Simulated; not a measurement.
# Replacing Sr by Ca in SrTl

```
Tl Sr
1.0
     3.88822    0.00000    0.00000
     0.00000    3.88822    0.00000
     0.00000    0.00000    3.88822
Tl Sr
1 1
Direct
  0.50000 0.50000 0.50000
  0.00000 0.00000 0.00000
```

Computed with plane-wave PAW DFT: PBEsol, 420 eV cutoff, 9×9×9 Γ-centred mesh, fermi-dirac occupations of width 0.070 eV. Spin: none. Single points at fixed atoms.

Now every Sr is replaced by Ca on the same fractional sites, and the cell goes from 29.39 to 27.76 Å³ an atom (a = 3.815 Å, b = 3.815 Å, c = 3.815 Å, α = 90.00°, β = 90.00°, γ = 90.00°; 9×9×9 Γ-centred mesh, fermi-dirac occupations of width 0.100 eV).

What changes?

The runs give:

```tsv
quantity	SrTl	CaTl
pressure (GPa)	3.8	0.3
formation energy (eV/atom)	-0.440	-0.498
```

Mean Bader charges in e: Sr +1.16 becomes Ca +1.23; Tl -1.16 → -1.23. Ca is about as electronegative as Sr (Pauling 1.00 against 0.95), and the charges barely move. Neither shows a clear gap on its mesh.

Origins: SrTl, a known structure type with other elements put in, at an estimated volume; CaTl, a known structure type with other elements put in, at an estimated volume. An invented cell need not be a known compound.

Caveats: atoms and cells are not relaxed; pressure is positive in compression; a dash marks a value that doesn't apply or isn't given.

Run times: of two timed runs behind this (inputs of 2 atoms), the shorter took 6.1 s of wall time and the longer 16 s, on one thread (processor not recorded). The program was a development build.
